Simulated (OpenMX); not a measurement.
The system is TiP.

```
Ti P
1.0
     2.15385   -1.92905    0.00000
     2.15385    1.92905    0.00000
    -1.97811    0.00000    4.25611
Ti P
1 1
Direct
  0.00000 0.00000 0.00000
  0.00000 0.00000 0.50000
```

The cell was built by a generator and needn't be a form met in nature.

Base run:

- Program: OpenMX 3.8.5
- Functional: PBE
- Dispersion: D3
- Potentials or basis: OpenMX 2013 PBE set, Ti7.0-s3p2d2, P7.0-s2p2d1f1, grid cutoff 400 Ry
- k mesh: 7 × 7 × 5
- Occupations: fermi-dirac, width 0.05 eV
- Spin: no spin polarisation

Its results: band gap on the k mesh none (metal or under the smearing width); pressure -6.2 GPa.

Q: The run is repeated on the same cell with these changes: dispersion from D3 to none. What comes out?

A: Band gap on the k mesh none (metal or under the smearing width); pressure -2.7 GPa.

Dispersion adds attraction, which lowers the pressure at fixed volume and, as a term added to the energy, leaves the levels alone.

Caveats: the basis of atomic orbitals isn't converged, which shifts pressures, moduli and gaps; pairwise dispersion overbinds metals, which lowers pressure and volume (some runs).

Wall-clock times with 2 atoms in the input: PBE+D3 single point, 2.4 min; PBE single point, 2.6 min. They ran on one thread of Intel Xeon 6975P-C (Granite Rapids). Each time covers all that its run computed. The hosts were shared with other jobs.
